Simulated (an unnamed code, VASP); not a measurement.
## One calculation of GaP, two programs

```
CELL_PARAMETERS angstrom
3.84211 0.00000 0.00000
-1.92106 3.32737 0.00000
0.00000 0.00000 6.33699
ATOMIC_POSITIONS crystal
Ga 0.33333 0.66667 0.00059
Ga 0.66667 0.33333 0.50059
P 0.33333 0.66667 0.37441
P 0.66667 0.33333 0.87441
```

The cell was built by a generator and needn't be a form met in nature.

Alike in both runs: task single point; functional PBE; k mesh 12 × 12 × 4; occupations fermi-dirac, width 0.02 eV; no spin polarisation.

|  | VASP | unnamed code |
| --- | --- | --- |
| version | VASP 6.6.1 | unnamed code |
| potentials or method | VASP PAW PBE potentials, release 64 (Ga_d, P) | plane waves, PAW |
| plane-wave cutoff (eV) | 520 | 420 |
| valence electrons in the cell | 36 | 36 |

The unnamed code gave:

```
gap on the k mesh at the Fermi level (eV)       : 1.37
pressure (GPa)                                  : 2.4
largest component of the traceless stress (GPa) : 0.07
```

Task: Estimate VASP's values.

Result: gap on the k mesh at the Fermi level (eV): 1.37; pressure (GPa): 2.4; largest component of the traceless stress (GPa): 0.06.

A k mesh can miss the band edges. As with any semilocal functional, this PBE gap is likely too small.

How long it took:

- unnamed code: 5.9 s of wall time on 2 threads of an Intel Xeon Platinum 8375C (Ice Lake), started by `dft run input.yaml --threads 2 --pin off --max-ram 2211MiB --backend cpu --events-out ev --progress --plain --runs-dir out`.

Each time is that of a single run on a shared host, so it is rough. A time includes anything else that the run computed. The unnamed code was a development build.
